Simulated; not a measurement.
Method: DFT PBE, scalar-relativistic, plane waves, PAW. Settings: cutoff 420 eV, Γ-centred meshes spaced at most about 0.3 Å⁻¹, and about 0.25 Å⁻¹ or finer for metals (2π included), Gaussian smearing. No spin polarisation.

Temperature and zero-point effects are left out.

Task: Order these relaxed structures of Si4PI by energy, lowest first, with the energy over the lowest of them.
A.

```
CELL_PARAMETERS angstrom
3.50156 0.00000 0.00000
0.00000 3.50156 0.00000
0.00000 0.00000 9.88941
ATOMIC_POSITIONS crystal
Si 0.50000 0.00000 0.80099
Si 0.00000 0.50000 0.19901
Si 0.50000 0.00000 0.19901
Si 0.00000 0.50000 0.80099
P 0.00000 0.00000 0.00000
I 0.50000 0.50000 0.50000
```

B.

```
CELL_PARAMETERS angstrom
4.99629 0.00000 0.00000
-2.49814 4.32691 0.00000
0.00000 0.00000 11.28518
ATOMIC_POSITIONS crystal
Si 0.00000 0.00000 0.31232
Si 0.00000 0.00000 0.68768
Si 0.33333 0.66667 0.00000
Si 0.66667 0.33333 0.00000
P 0.00000 0.00000 0.50000
I 0.00000 0.00000 0.00000
```

C.

```
CELL_PARAMETERS angstrom
6.21429 0.00000 0.00000
-3.10714 5.38173 0.00000
0.00000 0.00000 3.44999
ATOMIC_POSITIONS crystal
Si 0.33333 0.66667 0.00000
Si 0.67025 0.83512 0.50000
Si 0.16488 0.83512 0.50000
Si 0.16488 0.32975 0.50000
P 0.00000 0.00000 0.00000
I 0.66667 0.33333 0.00000
```

Result: A (0 meV/atom), C (59 meV/atom), B (998 meV/atom). Forms: A P4/mmm; C P-6m2; B P6/mmm. A holds Si–Si nets (shortest 2.48 Å); C holds Si–Si chains (shortest 2.50 Å) (bonds between like non-metal atoms; other contacts aren't counted). All come from invented guesses. Even the lowest of the cells shown lies +0.43 eV/atom against the elements.

No dispersion correction is applied, so the spacing and binding between layers, chains or molecules are poorly described (P6/mmm), and this can change margins and order among such cells. These runs have no spin–orbit coupling, which can matter for I. Cells relaxed within their symmetry can be saddle points. Some structure types and database cells were kept out of the candidates from the start, so a known form may be missing.
